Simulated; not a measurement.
# GaBi: pressure against volume scale

Results calculated with an electronic-structure code, not measured. Periodic Kohn-Sham DFT of a crystal at fixed atoms, scaled to volume_scale times the given cell; pressure positive in compression, energy less spherical unpolarised free atoms, largest_vzz the field gradient of largest size among the nuclei.

The cell before it is scaled or strained (space group F-43m, No. 216):
```
GaBi
1.0
      0.0000     3.2264     3.2264
      3.2264     0.0000     3.2264
      3.2264     3.2264     0.0000
Ga Bi
1 1
Direct
  0.00000 0.00000 0.00000
  0.25000 0.25000 0.25000
```

Settings of every row: method frozen-core PAW; functional PBE; relativity scalar; k mesh 10x10x10; filling fermi-dirac; smearing width 0.03 eV; wave cutoff 420 eV; paw set soft_2.

Atom start moment: 0 on all atoms.

Limits: no spin-orbit coupling on heavy atoms; the cell comes from a prototype or a list of computed structures and needn't be the stable phase.

```
row  volume scale  V (Å³/atom)  pressure (GPa)
  1          0.95       31.906           2.058
  2         0.975       32.746           0.954
  3             1       33.585          -0.002
  4         1.025       34.425               ?
  5          1.05       35.265          -1.552
```

Question: what pressure should row 4 give?

Worked fit of pressure. Take u = (V_r/V)^(2/3) − 1 with V_r = 33.166 Å³ an atom, which is twice the finite (Eulerian) strain; such expansions in the strain, on which the Birch-Murnaghan equation of state is built, carry the rest volume and the bulk modulus. The shown rows have u = 0.02616, 0.00853, -0.00833, -0.04008. Least squares give pressure = 0.4587 + 56.793 × u + 165.41 × u² GPa; a straight line predicts inner rows, each left out in turn, worse (root mean square 0.11 against 0.0024 GPa). The rows lie off it by 0.000, -0.001, 0.001, 0.000. The pressure vanishes at u = -0.0083, or V = 33.58 Å³ an atom, and there the bulk modulus at fixed shape and fractions is B = −V dP/dV = (2/3)(1 + u) dP/du = 35.7 GPa. The withheld row has u = -0.02453, so the fit gives 0.4587 + 56.793 × (-0.02453) + 165.41 × (-0.02453)² = -0.835 GPa.

The calculation gave -0.831 GPa. The fit lies 0.004 GPa (0.11 % of the column's range) below it; its largest miss of a shown row is 0.001 GPa.

Cost: 5 timed runs behind this (inputs of 2 atoms) needed 7.9 to 29 s of wall time each (median 9.1 s), on one thread (processor not recorded). The program was a development build.
